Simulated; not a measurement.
## Ga3Mo: competing structures

All numbers below come from an electronic-structure code, DFT PBE, scalar-relativistic, plane waves, PAW. All cells share a 420 eV cutoff and Γ-centred k meshes spaced at most about 0.3 Å⁻¹ (about 0.25 or finer for metals, 2π included). Spin is collinear in cells that carry moments; the others ran without spin or lost their moments.

Energies over the elements count from the elements' standard structures at the same level, with no fitted energy shifts.

These are static total energies at zero pressure. Only the structures computed here compete, so a lower one can exist. The magnetic state reached may not be the lowest.

Invented guesses were relaxed alike, and ends that match in structure, energy and magnetic state were merged. ΔE counts from the first row. Coordination counts all near atoms (those within 1.25 times the shortest distance at each site; a plus sign parts nearer from farther groups; a slash parts the counts of unlike sites). The ends were matched against large subsets of the Crystallography Open Database and the Materials Project, so a missing match doesn't prove that a structure is unreported.

| # | reached from | type and space group | atoms | Å³/atom | coordination | ΔE (meV/atom) | gap on mesh (eV) | moments | in databases |
| --- | --- | --- | --- | --- | --- | --- | --- | --- | --- |
| 1 | a cell proposed by chemical analogy | P4_2/mnm (No. 136) | 16 | 19.9 | Ga 3+5/2+8, Mo 9 | 0 | 0.00 | none | no match |
| 2 | a cell proposed by chemical analogy | TiAl3 (D0_22), I4/mmm (No. 139) | 4 | 15.5 | Ga 12, Mo 12 | 36 | 0.00 | parallel, 0.6 μB | no match |
| 3 | Fe3Sn type (P6_3/mmc) | Ni3Sn (D0_19), P6_3/mmc (No. 194) | 8 | 15.6 | Ga 12, Mo 12 | 178 | 0.00 | none | no match |

The lowest: Space group P4_2/mnm (No. 136), tetragonal, a = 6.547 Å, c = 7.417 Å. Ga on a site of symmetry 2/m has 2 Mo at 2.55 Å and 8 Ga at 3.05–3.06 Å; Ga on a site of symmetry m has 3 Mo at 2.59–2.73 Å and 5 Ga at 3.05–3.16 Å; Mo is surrounded by 1 Mo at 2.50 Å and 8 Ga at 2.55–2.73 Å. Its energy over the elements is −0.08 eV/atom. It lies below the elements, which doesn't yet make it stable against other compounds or structures. An observed structure of this formula, if there is one, may be missing.

```
Ga Mo
1.0
     6.54729    0.00000    0.00000
     0.00000    6.54729    0.00000
     0.00000    0.00000    7.41685
Ga Mo
12 4
Direct
  0.50000 0.00000 0.50000
  0.00000 0.50000 0.50000
  0.67046 0.32954 0.75123
  0.67046 0.32954 0.24877
  0.32954 0.67046 0.24877
  0.32954 0.67046 0.75123
  0.50000 0.00000 0.00000
  0.00000 0.50000 0.00000
  0.17046 0.17046 0.25122
  0.17046 0.17046 0.74877
  0.82954 0.82954 0.25122
  0.82954 0.82954 0.74877
  0.86496 0.13504 0.50000
  0.13504 0.86496 0.50000
  0.36495 0.36495 0.00000
  0.63504 0.63504 0.00000
```

The second: Space group I4/mmm (No. 139), tetragonal, a = 3.816 Å, c = 8.498 Å. Ga on a site of symmetry -4m2 is surrounded by 8 Ga at 2.70–2.86 Å and 4 Mo at 2.86 Å; Ga on a site of symmetry 4/mmm is surrounded by 4 Mo at 2.70 Å and 8 Ga at 2.86 Å; Mo has 12 Ga at 2.70–2.86 Å. Counting all near atoms, the first has Ga 3+5/2+8, Mo 9 and the second has Ga 12, Mo 12. Cells relaxed within their symmetry can be saddle points. Some types were kept out of the candidates beforehand, so the set may lack a known form.
